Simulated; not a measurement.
All numbers below come from DFT PBE, scalar-relativistic, plane waves, PAW. Each cell gets a short relaxation within its symmetry: 420 eV, a coarse mesh through Γ, smearing of 0.2 eV, at most 16 steps to 0.08 eV/Å and 0.8 GPa. No spin polarisation. Energies are free energies per atom, good to about 0.1 eV/atom between metallic cells, end volumes are rough, and groups of ends are read at 0.1 Å.

Two trial cells of Al2H, not yet relaxed:

A.

```
CELL_PARAMETERS angstrom
4.56837 -2.46510 0.00000
4.56837 2.46510 0.00000
0.00000 0.00000 4.61666
ATOMIC_POSITIONS crystal
Al 0.35017 0.01885 0.75000
Al 0.98115 0.64983 0.75000
Al 0.01885 0.35017 0.25000
Al 0.64983 0.98115 0.25000
H 0.70373 0.29627 0.75000
H 0.29627 0.70373 0.25000
```

B.

```
CELL_PARAMETERS angstrom
1.78280 1.02930 4.23100
-1.78280 1.02930 4.23100
0.00000 -2.05860 4.23100
ATOMIC_POSITIONS crystal
Al 0.15883 0.15883 0.15883
Al 0.84117 0.84117 0.84117
H 0.00000 0.00000 0.00000
```

Question: Which is lower as given, and which after relaxing?

Answer: As given, A is lower by 1.21 eV/atom. Relaxed, A is lower by 0.20 eV/atom, so the order holds. A goes from Cmcm at 17.3 Å³/atom to Cmcm at 13.4 Å³/atom and gains 0.49 eV/atom. B goes from R-3m at 15.5 Å³/atom to R-3m at 22.9 Å³/atom and gains 1.50 eV/atom. The closest pair in A goes from Al–Al at 2.73 Å to Al–H at 1.77 Å. The closest pair in B goes from Al–H at 2.02 Å to Al–H at 1.71 Å. At the end: counting H atoms around Al (those within 1.25 times the shortest such distance or 1.15 times the sum of covalent radii, 1.27 where that leaves under three), A and B both have Al 1.

With hydrogen, zero-point motion can shift such differences by 10 meV/atom or more.

Cost: of two of the runs behind this (PBE cell relaxation; inputs of 3 to 6 atoms), the shorter needed 12 s of wall time and the longer 31 s, on one thread of Arm Neoverse V2. Launch command: `dft run input.yaml --threads 1 --pin off --max-ram 2560MiB --backend cpu --events-out ev --progress --plain --runs-dir out`. The hosts were shared, and the program was a development build.
